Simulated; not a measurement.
One element of this relaxed crystal is hidden as X:

```
cell (Å)
  0.000 3.105 3.105
  3.105 0.000 3.105
  3.105 3.105 0.000
  Y 0.5000 0.5000 0.5000
  X 0.0000 0.0000 0.0000
```

All-electron LAPW under r²SCAN, scalar-relativistic and without spin polarisation, finds it within 0.01 GPa of zero pressure, with a formation energy of -1.42 eV/atom from the elements, no gap. The structure needn't be the ground state.

Question: Which element is X?

Answer: Sb, which makes the crystal YSb. Neighbours weren't tried against these numbers.

Time and hardware: of two timed runs behind this, the shorter took 5.6 s of wall time and the longer 17 s, on one thread of Intel Xeon 6975P-C (Granite Rapids). Shared hosts; development build.
